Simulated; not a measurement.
The system is CuO.

```
Cu O
1.0
     0.00000    2.32725    2.32725
     2.32725    0.00000    2.32725
     2.32725    2.32725    0.00000
Cu O
1 1
Cartesian
  0.0000 0.0000 0.0000
  1.1636 1.1636 1.1636
```

Measurements of this composition are mostly on another form, of space group No. 15.

* Program: an electronic-structure code
* Task: relaxation of cell and atoms
* Functional: PBE
* Dispersion: D3(BJ)
* Potentials or basis: built-in PAW
* Cutoff: 420 eV (not typed: the program's choice for these potentials)
* k mesh: 10 × 10 × 10
* Occupations: fermi-dirac, width 0.05 eV
* Spin: no spin polarisation

At the start: volume 12.60 Å³/atom.

Problem. Where does the relaxation end?

Solution. It ends after 8 steps and the volume is 11.29 Å³/atom (-10.5 %); space group F-43m (No. 216, to 0.05 Å).

The path:
| step | energy change (eV) | largest force (eV/Å) | volume (Å³) |
| --- | --- | --- | --- |
| 1 | 0.0000 | 0.0000 | 25.21 |
| 2 | -0.0854 | 0.0000 | 23.92 |
| 3 | -0.1203 | 0.0000 | 22.39 |
| 4 | -0.1204 | 0.0000 | 22.67 |
| 5 | -0.1206 | 0.0000 | 22.65 |
| 6 | -0.1142 | 0.0000 | 22.65 |
| 7 | -0.1146 | 0.0000 | 22.57 |
| 8 | -0.1143 | 0.0000 | 22.57 |

Final structure:
```
Cu O
1.0
     0.00000    2.24317    2.24317
     2.24317    0.00000    2.24317
     2.24317    2.24317    0.00000
Cu O
1 1
Cartesian
  0.0000 0.0000 0.0000
  1.1216 1.1216 1.1216
```

Caveat: the plane-wave basis is chosen anew once the cell has moved, so the energies of steps on either side of that aren't comparable; the pressure holds a Pulay correction of +0.6 GPa for the finite cutoff; an odd number of electrons without spin polarisation forces a metal; a magnetic or distorted state may lie lower; the run has no spin polarisation; pairwise dispersion overbinds metals, which lowers pressure and volume.

The PBE+D3(BJ) cell relaxation behind this (2 atoms in its input) took 9.9 s of wall time on 2 threads of Arm Neoverse V1, with a peak memory of 0.27 GiB. Command: `dft run input.yaml --threads 2 --pin off --max-ram 5632MiB --backend cpu --events-out ev --progress --plain --runs-dir out`. The host was shared, and the program was a development build.
